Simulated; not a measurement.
# Polymorphs of ScTeAs₃

Method: DFT PBE, scalar-relativistic, plane waves, PAW. Settings: cutoff 420 eV, Γ-centred meshes spaced at most about 0.3 Å⁻¹, and about 0.25 Å⁻¹ or finer for metals (2π included), Gaussian smearing. No spin polarisation.

Formation energies are uncorrected and refer to the elements' standard structures at the same level.

These are static total energies at zero pressure. The comparison covers the computed candidates alone. Spin–orbit coupling, which can matter for Te, is left out. The reference forms of As and Te are held partly by dispersion forces, which this level lacks.

Invented guesses were relaxed alike, and ends that match in structure were merged. ΔE counts from the first row. Coordination counts As atoms around Sc and Te (those within 1.25 times the shortest such distance or 1.15 times the sum of covalent radii, 1.27 where that leaves under three; a plus sign parts nearer from farther groups; the shortest distance is added where it exceeds 1.18 times the sum of covalent radii). The ends were matched against large subsets of the Crystallography Open Database and the Materials Project, so a missing match doesn't prove that a structure is unreported.

| # | reached from | type and space group | atoms | Å³/atom | coordination | ΔE (meV/atom) | gap on mesh (eV) | in databases |
| --- | --- | --- | --- | --- | --- | --- | --- | --- |
| 1 | Mg3BiSb type (P3m1) | P3m1 (No. 156) | 5 | 24.6 | Sc 7, Te 4+3 | 0 | 0.00 | no match |
| 2 | YAlO3 type (P6_3/mmc) | P6_3/mmc (No. 194) | 10 | 24.0 | Sc 8, Te 5 | 56 | 0.00 | no match |
| 3 | Sc3TlB type (Pm-3m) | cubic perovskite, Pm-3m (No. 221) | 5 | 26.9 | Sc 6, Te 12 from 3.6 Å | 490 | 0.00 | no match |
| 4 | random cell | P6/mmm (No. 191) | 5 | 31.6 | Sc 12 from 4.0 Å, Te 6 | 766 | 0.00 | no match |
| 5 | RbBiO3 type (Pm-3m) | cubic perovskite, Pm-3m (No. 221) | 5 | 28.3 | Sc 12 from 3.7 Å, Te 6 | 875 | 0.00 | no match |

The lowest: Space group P3m1 (No. 156), trigonal, a = 4.336 Å, c = 7.557 Å. Sc is surrounded by 7 As at 2.73–2.83 Å; Te has 4 As at 2.88–2.91 Å and 3 As at 3.35 Å; around As on its first site lie 3 Sc at 2.73 Å, 3 Te at 3.35 Å and 3 As at 3.48 Å; around As on its second site lie 3 Sc at 2.83 Å, 1 Te at 2.91 Å, 3 As at 2.92 Å and 3 As at 3.48 Å; around As on its third site lie 1 Sc at 2.82 Å, 3 Te at 2.88 Å and 3 As at 2.92 Å. Its energy over the elements is −0.18 eV/atom. It lies below the elements, which doesn't yet make it stable against other compounds or structures. An observed structure of this formula, if there is one, may be missing.

```cif
data_structure
_symmetry_space_group_name_H-M 'P3m1'
_symmetry_Int_Tables_number 156
_cell_length_a 4.3365
_cell_length_b 4.3365
_cell_length_c 7.5565
_cell_angle_alpha 90.000
_cell_angle_beta 90.000
_cell_angle_gamma 120.000
_cell_volume 123.06
loop_
_atom_site_label
_atom_site_type_symbol
_atom_site_symmetry_multiplicity
_atom_site_Wyckoff_symbol
_atom_site_fract_x
_atom_site_fract_y
_atom_site_fract_z
_atom_site_occupancy
Sc1 Sc 1 a 0.00000 0.00000 0.20715 1
Te1 Te 1 c 0.66667 0.33333 0.76792 1
As1 As 1 b 0.33333 0.66667 0.06292 1
As2 As 1 c 0.66667 0.33333 0.38220 1
As3 As 1 a 0.00000 0.00000 0.57981 1
```

The second: Space group P6_3/mmc (No. 194), hexagonal, a = 4.989 Å, c = 11.154 Å. Around Sc lie 8 As at 2.79–2.88 Å; around Te lie 5 As at 2.88–2.93 Å; As on a site of symmetry -6m2 has 2 Sc at 2.79 Å and 3 Te at 2.88 Å; around As on a site of symmetry 3m lie 3 Sc at 2.88 Å, 3 As at 2.89 Å and 1 Te at 2.93 Å. Counting As atoms around Sc and Te, the first has Sc 7, Te 4+3 and the second has Sc 8, Te 5. Cells relaxed within their symmetry can be saddle points. Some types were kept out of the candidates beforehand, so the set may lack a known form.
